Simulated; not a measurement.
# Formation energy of LaMg3

```xyz
4
Lattice="-2.6504 2.6504 3.7532 2.6504 -2.6504 3.7532 2.6504 2.6504 -3.7532" Properties=species:S:1:pos:R:3 pbc="T T T"
La    0.0000    0.0000    0.0000
Mg    0.0000    0.0000    3.7532
Mg    2.6504    0.0000    1.8766
Mg    0.0000    2.6504    1.8766
```

The cell comes from a relaxation on PAW files under the same functional, begun from a database entry that needn't be the ground state.

All numbers are r²SCAN results (scalar-relativistic) from the program, with a Γ-centred 10×10×10 k mesh, Fermi–Dirac smearing of 0.05 eV, no spin polarisation. Methods: LAPW: all electrons, basis error target 0.5 meV/atom; PAW: frozen-core files, cutoff 500 eV; crystal datasets: all electrons, by PAW datasets that the program makes for each cell.

The elements are taken as La dhcp, Mg hcp, each relaxed on PAW files under the same functional and computed by the same method as the compound; zero-point and thermal terms are left out.

Spin–orbit coupling is left out, which matters for the heavy atoms. The PAW files were made under PBE.

Question: Give the formation energy by each method, with the residual pressure at this cell and the LAPW gap.

Answer: 

```json
{"method": "LAPW", "ΔE(formation) (eV/atom)": "-0.152", "P at this cell (GPa)": "0.02", "gap (eV)": "0.00"}
{"method": "PAW", "ΔE(formation) (eV/atom)": "-0.152", "P at this cell (GPa)": "0.01", "gap (eV)": "–"}
{"method": "crystal datasets", "ΔE(formation) (eV/atom)": "-0.152", "P at this cell (GPa)": "0.01", "gap (eV)": "–"}
```

Question: Give the LAPW value for one formula unit in kJ/mol.

Answer: -0.152 eV/atom × 4 atoms × 96.485 kJ/(mol·eV) = -58.7 kJ/mol, at zero temperature and without zero-point motion.

Cost: 3 timed runs behind this (inputs of 4 atoms) took 38 s to 1.8 min of wall time each, on one thread of Intel Xeon Platinum 8259CL (Skylake/Cascade Lake). Launch command: `dft run input.yaml --threads 1 --pin off --max-ram 3072MiB --backend cpu --events-out ev --progress --plain --runs-dir out`. The hosts were shared, and the program was a development build.
